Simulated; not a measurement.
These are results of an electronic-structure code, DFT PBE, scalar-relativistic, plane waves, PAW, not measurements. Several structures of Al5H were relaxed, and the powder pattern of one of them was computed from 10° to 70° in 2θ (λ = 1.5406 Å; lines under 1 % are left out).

Cu Kα1 powder pattern (kinematic, no thermal factors).
| 2θ (°) | relative intensity |
| --- | --- |
| 18.91 | 8 |
| 19.63 | 100 |
| 34.34 | 7 |
| 38.36 | 37 |
| 39.49 | 75 |
| 39.86 | 16 |
| 43.44 | 23 |
| 44.47 | 88 |
| 52.42 | 4 |
| 53.60 | 12 |
| 56.51 | 11 |
| 61.50 | 1 |
| 64.96 | 16 |
| 67.82 | 12 |

**Question.** Which structure gives it?
1. Space group F-43m (No. 216), cubic, a = 7.772 Å. Al on a site of symmetry 3m has 1 H at 1.76 Å, 3 Al at 2.63 Å, 3 Al at 2.87 Å and 3 Al at 3.24 Å; around Al on a site of symmetry -43m lie 12 Al at 3.24 Å and 4 H at 3.37 Å; H has 4 Al at 1.76 Å and 4 Al at 3.37 Å.
2. Space group P-62m (No. 189), hexagonal, a = 4.814 Å, c = 4.575 Å. Al on a site of symmetry m2m has 10 Al at 2.73–2.81 Å and 2 H at 2.78 Å; around Al on a site of symmetry -6 lie 9 Al at 2.78–2.80 Å and 3 H at 2.78 Å; H has 12 Al at 2.78 Å (long against covalent radii, as for large ions).
3. Space group P4mm (No. 99), tetragonal, a = 4.101 Å, c = 6.105 Å. Al on a site of symmetry 2mm has 3 Al at 2.66–2.67 Å and 4 Al at 2.90 Å; Al on a site of symmetry 4mm has 8 Al at 2.67–2.69 Å; H has 4 Al at 2.05 Å; 1 more site not described.
4. Space group P6/mmm (No. 191), hexagonal, a = 5.219 Å, c = 4.690 Å. Al on a site of symmetry mmm is surrounded by 4 Al at 2.61 Å and 4 Al at 2.79 Å; Al on a site of symmetry -6m2 is surrounded by 6 Al at 2.79 Å, 3 Al at 3.01 Å and 3 H at 3.01 Å; H is surrounded by 6 Al at 3.01 Å (long against covalent radii, as for large ions).

**Answer.** 4. Its strongest line, at 2θ = 19.63°, has d = λ/(2 sin θ) = 4.520 Å and is the (1 0 0) reflection of the conventional P6/mmm cell with a = 5.219 Å, c = 4.690 Å. The others have their strongest lines at 38.4° (1); 42.4° (2); 43.0° (3).

The cells needn't be stable.
